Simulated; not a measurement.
**Polymorphs of Er4Se**

Computed with an electronic-structure code, DFT PBE, scalar-relativistic, plane waves, PAW, and for the lanthanide a 4f-in-core norm-conserving potential. All cells share a 770 eV cutoff and Γ-centred k meshes spaced at most about 0.3 Å⁻¹ (about 0.25 or finer for metals, 2π included). No spin polarisation.

The zero of energy is the elements' standard structures at the same level; no fitted shifts are applied.

Temperature and zero-point effects are left out. The comparison covers the computed candidates alone. The reference form of Se is held partly by dispersion forces, which this level lacks.

Invented guesses were relaxed alike, and ends that match in structure were merged. ΔE counts from the first row. Coordination counts Er atoms around Se (those within 1.25 times the shortest such distance or 1.15 times the sum of covalent radii, 1.27 where that leaves under three; a plus sign parts nearer from farther groups; the shortest distance is added where it exceeds 1.18 times the sum of covalent radii). The ends were matched against large subsets of the Crystallography Open Database and the Materials Project, so a missing match doesn't prove that a structure is unreported.

```
#        reached from  type and space group  atoms  Å³/atom        coordination  ΔE (meV/atom)  gap on mesh (eV)  in databases
1         random cell      P4/mmm (No. 123)      5     29.0                Se 8              0              0.00      no match
2  Hg4Pt type (Im-3m)       Im-3m (No. 229)      5     30.3                Se 8            310              0.00      no match
3         random cell        R-3m (No. 166)      5     39.3                Se 6            823              0.00      no match
4   Mn4N type (Pm-3m)       Pm-3m (No. 221)      5     33.6  Se 12+8 from 3.9 Å           1188              0.00      no match
```

The lowest: Space group P4/mmm (No. 123), tetragonal, a = 3.504 Å, c = 11.823 Å. Er on its first site has 9 Er at 3.41–3.50 Å; around Er on its second site lie 4 Se at 3.04 Å and 9 Er at 3.48–3.53 Å; Se has 8 Er at 3.04 Å and 4 Se at 3.50 Å. Its energy over the elements is −0.42 eV/atom. It lies below the elements, which doesn't yet make it stable against other compounds or structures. An observed structure of this formula, if there is one, may be missing.

```cif
data_structure
_symmetry_space_group_name_H-M 'P4/mmm'
_symmetry_Int_Tables_number 123
_cell_length_a 3.5039
_cell_length_b 3.5039
_cell_length_c 11.8230
_cell_angle_alpha 90.000
_cell_angle_beta 90.000
_cell_angle_gamma 90.000
_cell_volume 145.16
loop_
_atom_site_label
_atom_site_type_symbol
_atom_site_symmetry_multiplicity
_atom_site_Wyckoff_symbol
_atom_site_fract_x
_atom_site_fract_y
_atom_site_fract_z
_atom_site_occupancy
Er1 Er 2 h 0.50000 0.50000 0.64438 1
Er2 Er 2 g 0.00000 0.00000 0.14917 1
Se1 Se 1 c 0.50000 0.50000 0.00000 1
```

The second: Space group Im-3m (No. 229), cubic, a = 6.718 Å. Er is surrounded by 2 Se at 2.91 Å and 6 Er at 3.36 Å; Se has 8 Er at 2.91 Å. Counting Er atoms around Se, the first and the second both have Se 8. Cells relaxed within their symmetry can be saddle points.

```
Er Se
1.0
    -3.35884    3.35884    3.35884
     3.35884   -3.35884    3.35884
     3.35884    3.35884   -3.35884
Er Se
4 1
Direct
  0.50000 0.50000 0.50000
  0.50000 0.00000 0.00000
  0.00000 0.00000 0.50000
  0.00000 0.50000 0.00000
  0.00000 0.00000 0.00000
```

Some candidate types were left out of the draw beforehand, so a known form may be missing.

The lanthanide is trivalent by construction, without f bands, f moments or other valences. The reference runs of the other elements, and any phases without the lanthanide, used 420 eV, which shifts energies against them by under 10 meV/atom. The lanthanide's reference is the lowest of its hcp, dhcp and fcc cells.
